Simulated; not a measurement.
Molecular dynamics on a 1×1×1 supercell (3 atoms) of SrBr2 (fluorite), relaxed with r2SCAN. Forces come from PBE: Langevin thermostat and barostat (NPT), 600 K, steps of 2 fs. Classical nuclei, no spin polarisation; a few dozen steps show the first response, not equilibrium. The structure comes from a prototype and may be hypothetical.

```yaml
crystal:
  lattice:
    - [0.0, 3.7025655952, 3.7025655952]
    - [3.7025655952, 0.0, 3.7025655952]
    - [3.7025655952, 3.7025655952, 0.0]
  atoms:
    - { symbol: Sr, position: [0.0, 0.0, 0.0] }
    - { symbol: Br, position: [0.25, 0.25, 0.25] }
    - { symbol: Br, position: [0.75, 0.75, 0.75] }
kpoints:
  mp_grid: { grid: [4, 4, 4] }
hamiltonian:
  xc: pbe
scf:
  occupations: { method: fermi_dirac, width: 0.052 }
md:
  ensemble: npt_langevin
  temperature: 600
  timestep: 2.0
  n_steps: 40
  initial_velocities: maxwell_boltzmann
  seed: 6362
```

Command: `dft run input.yaml --threads 4 --pin off --max-ram 3686MiB --backend cpu --events-out ev --progress --plain --runs-dir out`. Wall time 43 s on 4 threads of Arm Neoverse V2, with other jobs on the host; peak host memory 0.48 GiB.

```tsv
step	t (fs)	T (K)	free energy F from step 0 (meV/atom)	kinetic energy (meV/atom)	pressure (GPa)	volume (Å³/atom)	largest force (eV/Å)
0	0	400	0.0	51.7	0.72	33.84	0.00
1	2	407	0.1	52.6	0.73	33.83	0.03
2	4	481	0.5	62.2	0.78	33.81	0.06
3	6	313	0.9	40.5	0.74	33.79	0.09
4	8	391	1.5	50.6	0.79	33.78	0.13
5	10	396	2.3	51.1	0.81	33.77	0.16
6	12	462	3.3	59.7	0.86	33.77	0.20
7	14	473	4.4	61.2	0.88	33.78	0.24
8	16	402	5.5	52.0	0.85	33.79	0.27
9	18	338	6.7	43.7	0.82	33.82	0.31
10	20	390	8.1	50.4	0.83	33.86	0.35
11	22	340	9.6	43.9	0.82	33.88	0.39
12	24	313	11.4	40.4	0.84	33.89	0.43
13	26	298	13.1	38.6	0.85	33.90	0.46
14	28	341	14.6	44.1	0.84	33.96	0.49
15	30	344	16.1	44.5	0.81	34.04	0.52
16	32	292	17.4	37.8	0.75	34.12	0.54
17	34	281	18.6	36.3	0.71	34.20	0.56
18	36	247	19.5	31.9	0.65	34.28	0.57
19	38	321	20.4	41.5	0.63	34.37	0.58
20	40	400	21.6	51.7	0.60	34.47	0.59
21	42	390	22.8	50.4	0.55	34.57	0.60
22	44	406	24.1	52.5	0.52	34.65	0.61
23	46	523	25.7	67.6	0.54	34.74	0.63
24	48	477	27.5	61.6	0.49	34.83	0.65
25	50	341	29.1	44.1	0.40	34.92	0.66
26	52	460	30.4	59.5	0.41	35.01	0.67
27	54	553	32.0	71.5	0.41	35.10	0.68
28	56	404	33.6	52.2	0.34	35.17	0.69
29	58	460	35.4	59.5	0.36	35.22	0.70
30	60	501	37.1	64.8	0.38	35.27	0.71
31	62	418	38.9	54.1	0.33	35.35	0.72
32	64	384	40.8	49.7	0.30	35.42	0.72
33	66	380	42.8	49.1	0.31	35.47	0.73
34	68	321	44.9	41.5	0.28	35.54	0.74
35	70	356	46.7	46.1	0.27	35.63	0.75
36	72	407	48.6	52.6	0.27	35.69	0.76
37	74	417	50.5	53.9	0.28	35.74	0.77
38	76	464	52.6	60.0	0.31	35.78	0.78
39	78	542	54.7	70.1	0.34	35.84	0.79
40	80	592	56.7	76.5	0.34	35.93	0.80
```

The temperature starts at 400 K, is lowest at step 18 (247 K, 36 fs) and ends at 592 K. The atoms start on their lattice sites with kinetic energy alone, so much of it first passes into potential energy. The first value is 2/3 of the setting, since velocities are drawn without the motion of the centre of mass and T is counted over all atoms.

Positions (Å) and forces (eV/Å) at step 40:
```
cell (Å): 0.000 3.777 3.777; 3.777 0.000 3.777; 3.777 3.777 0.000
Sr   0.290  -0.041  -0.179    -0.577  -0.120   0.480
Br   1.945   1.966   1.823     0.085  -0.305  -0.017
Br   5.584   5.644   5.760     0.492   0.425  -0.463
```
